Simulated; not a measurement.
input.yaml

```yaml
crystal:
  lattice:
    - [2.5517904449, 0.0, 0.0]
    - [0.0, 2.5517904449, 0.0]
    - [0.0, 0.0, 3.6087766556]
  atoms:
    - { symbol: Mn, position: [0.0, 0.0, 0.0], spin: 3.0 }
    - { symbol: Mn, position: [0.5, 0.5, 0.5], spin: -3.0 }
hamiltonian:
  xc: pbe
  pseudopotentials:
    kind: paw
    paw:
      Mn: "pseudopotentials/Mn.paw"
basis:
  ecutwfc: 420
  fft_grid_basis: typed
kpoints:
  mp_grid: { grid: [12, 12, 9], shift: [0, 0, 0] }
magnetization:
  spin_polarized: true
scf:
  occupations: { method: fermi_dirac, width: 0.05 }
relax:
  max_steps: 60
  f_tol: 0.01
  cell: {}
```

Terminal output

```
Engine: dft, x86_64-unknown-linux-gnu
Pseudopotentials: kind: paw
Pseudopotential: Mn, paw, valence charge 15, recommended cutoff 420 eV (normal) 
Functional definition: PBE
  parameter kappa = 0.804
  parameter beta = 0.06672455060314922
  exchange = pbe_x(kappa = kappa, mu = beta*pi^2/3)
  correlation = pbe_c(beta = beta)
Crystal: 2 atoms, lattice volume = 23.499 Å³
Basis set: ecut = 420 eV, 481 PW (Γ), exchange–correlation on 36×36×50 points (8 copies of the dense FFT grid, shifted against one another)
Bands: 22, of which v1, the nominal top of the filled ones, is band 15 counted from 1 (14 counted from 0)
Symmetry: 16 space group operations
Space group: P4/mmm (ITA 123), of the structure as read, at distance tolerance 2.9e-5 Å
Magnetic group: BNS 123.350 (UNI 1010), of the structure as read, at distance tolerance 2.9e-5 Å
k-points: 140 of 1296
Non-local potential: Mn, projectors of the file, l = 0: 3, l = 1: 2, l = 2: 3, l = 3: 1
PAW form: soft (Blöchl's): semilocal exchange-correlation on the pseudo side does not see the compensation charge
PAW one-centre angular grid: Mn, 590 points (default); XC on 64 Gauss nodes
Initial density: superposition of atomic densities (chi_scale 0.1, normalization cell)
Starting moments: Σ|m| = 6 μB on 2 of 2 sites
Starting magnetic order: antiferromagnet; a translation exchanges its spin sublattices: spin-degenerate at every k-point
Initial wavefunctions: pseudopotential atomic-orbital guess
Functional: x = pbe(κ = 0.804, μ = 0.2195149727645171), c = pbe(β = 0.06672455060314922)
the translation (0.5, 0.5, 0.5) carries every atom to within crystal.symmetry.tolerance of an atom of its element with the starting moment reversed, but both spin channels are solved: the dense FFT box has an odd point count along it
SCF iter   1: F=—  HF=-7797.892818 eV  |F-HF|=—  |Δ(HF+E_count)|=         —  Δρ=7.89e-2 (↑7.89e-2 ↓7.89e-2)  dr2=3.12e0  dr2_m=3.79e-1  M=-0.000 μB ∫|m|=5.064 μB  β_m=0.30  ethr=3.10e-3  ⟨swp⟩=3.6  Hψ=21863  notcnv=0
Mixer restart at iter 1: flushing history
SCF iter   2: F=—  HF=-7796.620315 eV  |F-HF|=—  |Δ(HF+E_count)|=    1.27e0  Δρ=3.24e-2 (↑3.24e-2 ↓3.24e-2)  dr2=4.75e-1  dr2_m=9.54e-2  M=0.000 μB ∫|m|=5.146 μB  β_m=0.39  ethr=3.10e-3  ⟨swp⟩=3.3  Hψ=12426  notcnv=0  defer=418
SCF iter   3: F=—  HF=-7796.979273 eV  |F-HF|=—  |Δ(HF+E_count)|=   3.59e-1  Δρ=1.35e-2 (↑1.35e-2 ↓1.35e-2)  dr2=1.82e-2  dr2_m=2.47e-2  M=0.000 μB ∫|m|=5.097 μB  β_m=0.69  ethr=1.58e-3  ⟨swp⟩=2.3  Hψ=9016  notcnv=0  defer=418
SCF iter   4: F=—  HF=-7797.578281 eV  |F-HF|=—  |Δ(HF+E_count)|=         —  Δρ=3.83e-2 (↑3.83e-2 ↓3.83e-2)  dr2=1.53e-3  dr2_m=3.14e-1  M=0.000 μB ∫|m|=4.372 μB  β_m=0.69  ethr=6.08e-5  ⟨swp⟩=3.0  Hψ=13910  notcnv=0  defer=376
...
SCF iter   5: F=—  HF=-7797.625110 eV  |F-HF|=—  |Δ(HF+E_count)|=   2.32e-7  Δρ=8.08e-6 (↑8.08e-6 ↓8.08e-6)  dr2=3.83e-9  dr2_m=1.16e-8  M=0.000 μB ∫|m|=3.777 μB  β_m=0.86  ethr=1.17e-11  ⟨swp⟩=2.2  Hψ=5296  notcnv=0
SCF iter   6: F=—  HF=-7797.625110 eV  |F-HF|=—  |Δ(HF+E_count)|=   4.39e-8  Δρ=1.71e-6 (↑1.71e-6 ↓1.71e-6)  dr2=7.73e-10  dr2_m=3.22e-10  M=0.000 μB ∫|m|=3.776 μB  β_m=0.83  ethr=1.17e-11  ⟨swp⟩=2.0  Hψ=4946  notcnv=0
SCF iter   7: F=—  HF=-7797.625110 eV  |F-HF|=—  |Δ(HF+E_count)|=   1.63e-9  Δρ=2.17e-7 (↑2.17e-7 ↓2.17e-7)  dr2=1.21e-11  dr2_m=5.51e-12  M=0.000 μB ∫|m|=3.776 μB  β_m=0.92  ethr=2.58e-12  ⟨swp⟩=2.2  Hψ=4185  notcnv=0
SCF iter   8: F=-7797.625110 eV  HF=-7797.625110 eV  |F-HF|=1.18e-11  |Δ(HF+E_count)|=  2.55e-11  Δρ=1.55e-7 (↑1.55e-7 ↓1.55e-7)  dr2=1.43e-11  dr2_m=5.90e-13  M=0.000 μB ∫|m|=3.776 μB  ethr=1.00e-12  ⟨swp⟩=3.9  Hψ=12147  notcnv=0
SCF 6 converged in 8 iterations: F = -7797.625110 eV  dr2 = 1.43e-11
relax step   6: F+E_penalty+E_count = -7797.62511037 eV  Δ(F+E_penalty+E_count) = +2.462e-4 eV  max|allowed force component| = 3.476e-46 eV/Å  Δτ_max = 0.0000 Å  P = +0.007 GPa  Ω = 22.877 Å³  stress off target by 7.54e-3 GPa  SCF on the basis re-selected at this cell (its energy is not comparable with the rows above)  (8 SCF iters)
basis re-selected at this cell: Δ(F+E_penalty+E_count) = +2.462e-4 eV, ΔP = +0.007 GPa vs the last step (what re-selecting the basis moved, of the pressure what is left beyond the Pulay correction that the steps carried, after the strain that the cell walked since its last selection, with what the two solves' SCF thresholds leave and, on support functions, any second-order correction that the steps lacked; it is no measure of the basis error at this ecutwfc). The dense FFT grid was sized anew with the basis: this SCF ran on 18×18×24 points, the steps before it on 18×18×25, so part of this shift can come from that change (see relax.cell in the input reference). This SCF's stress stands 7.54e-3 GPa from its target on what of the cell is left free (relax.cell.stress_tol is 5.00e-2 GPa) and its largest allowed force component is 3.48e-46 eV/Å (relax.f_tol is 1.00e-2 eV/Å): within both
SCF converged after 8 iterations
Magnetization: 0.0000 μB (15.0000 up, 15.0000 down)
Absolute magnetization: 3.7764 μB (∫|ρ↑−ρ↓|, with the PAW one-centre terms)
Spin contamination: 1.2907 ħ² per cell (⟨S²⟩ above its minimum at these occupations)
Per-site moments (μB) at R_I (Å): [(1.7997156003354957, 1.0351524516972608), (-1.7997156003354957, 1.0351524516972608)]
Free energy (F): -7797.625110 eV
Harris-Foulkes:  -7797.625110 eV  (|F-HF|=1.18e-11)
Internal energy: -7797.606207 eV  (E = F + TS)
E sigma→0 (E₀):  -7797.615659 eV
Entropy (-TS):   -0.018904 eV (-9.452 meV/atom)
Fermi energy:    18.958338 eV
--- Per-component energies (eV) ---
  E_band       = -352.461233
  E_kinetic    = 612.834732
  E_local      = -3260.041366  (includes V_loc(G=0)·N_el)
  E_nonlocal   = 477.129791
  E_hartree    = 1350.781465
  E_xc         = -230.172313
  E_vxc        = -294.849801  (∫ρ·V_xc dr)
  E_paw        = -2595.069405  (= ΣΔE_a)
  E_vpaw       = -589.097783  (= ΣTr[D̂ρ^β])
  E_aug_tail   = -0.000017  (compensation charges beyond the density's cutoff)
  E_ewald      = -4153.069095
  E_smearing   = -0.018904  (= −TS)
  E_closure    = -0.000000  (closes the sum)
  Σ components = -7797.625110   (vs F -7797.625110, Δ=0.00e0)
--- Forces (eV/Å), atoms counted from 1 ---
  atom   1  Mn     0.00000000    -0.00000000     0.00000000
  atom   2  Mn     0.00000000    -0.00000000     0.00000000
  max |Σ_I F_I| component: 6.51e-30 eV/Å
--- Stress (GPa, compression-positive) ---
        0.007540       0.000000       0.000000
        0.000000       0.007540       0.000000
        0.000000       0.000000       0.006744
  P = ⅓ Tr σ = 0.0073 GPa (0.073 kbar)
--- Relaxed structure (5 steps of the walk, 5 accepted, 1 SCFs on fresh bases) ---
  F+E_penalty+E_count = -7797.62511037 eV   max|allowed force component| = 3.476e-46 eV/Å   (the final SCF, on the basis selected at the relaxed cell)
  cell:  # Å, volume = 22.8775 Å³
    - [2.572097252499986, -2.1447606483358524e-35, 0.0]
    - [-2.1447606483358524e-35, 2.572097252499986, 0.0]
    - [0.0, 0.0, 3.4580629303167476]
  atoms:
    - { symbol: Mn, position: [-3.537828363750673e-35, 5.306742545626009e-36, 0.0] }
    - { symbol: Mn, position: [0.5, 0.5, 0.5] }
```

Launched by

```sh
dft run input.yaml --threads 1 --pin off --max-ram 3584MiB --backend cpu --events-out ev --progress --plain --runs-dir out
```

On 1 thread of Intel(R) Xeon(R) Platinum 8259CL CPU @ 2.50GHz (Skylake/Cascade Lake) (shared host) this took about 80 s of wall time and 74 s of CPU time.
